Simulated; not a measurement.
**Two states of LuNiO2**

```
Lu Ni O
1.0
     1.43932    2.51707   -0.01505
    -1.51383    2.56008    0.01178
    -0.01980   -1.69553    5.09799
Lu Ni O
1 1 2
Cartesian
  -0.1171 1.7646 2.7314
  -1.4342 2.5810 0.0390
  -0.0912 0.1440 4.0478
  -0.0319 3.4200 0.9483
```

Level: r2SCAN, with U_eff = 2.22 eV on Ni d (all-electron-ortho-atomic projectors); 500 eV; 7×7×4 (shifted by 0.5, 0, 0 steps) mesh; fermi-dirac occupations (width 0.1 eV); the program, fixed geometry.

State A: Ni2 up (collinear spin). State B: no moments (no spin polarisation).

Q: Compare the two self-consistent states.

A: State A is lower by 412.6 meV an atom at zero smearing; in free energy at this smearing B lies +397.5 meV an atom from A.

```json
{"state": "A", "free energy (meV/atom)": "0.0", "largest moment in a small sphere (μB)": "1.56", "net moment (μB/cell)": "1.54", "gap on mesh (eV)": "metal", "pressure (GPa)": "45.9", "largest force (eV/Å)": "4.38"}
{"state": "B", "free energy (meV/atom)": "397.5", "largest moment in a small sphere (μB)": "0.00", "net moment (μB/cell)": "0.00", "gap on mesh (eV)": "metal", "pressure (GPa)": "43.7", "largest force (eV/Å)": "3.96"}
```

Origin: a cell with some sites substituted, so it need not be a known compound. Caveats: another magnetic order, which this cell may not hold, can open a gap; the k mesh is coarse if the cell is a metal; atoms or cell far from equilibrium; odd electron count without spin polarisation, so a magnetic state may lie lower.

Timing: of two timed runs behind this (inputs of 4 atoms), the shorter took 82 s of wall time and the longer 2.4 min, on one thread of Arm Neoverse V2. Launch command: `dft run input.yaml --threads 1 --pin off --max-ram 2560MiB --backend cpu --events-out ev --progress --plain --runs-dir out`. The hosts were shared, and the program was a development build.
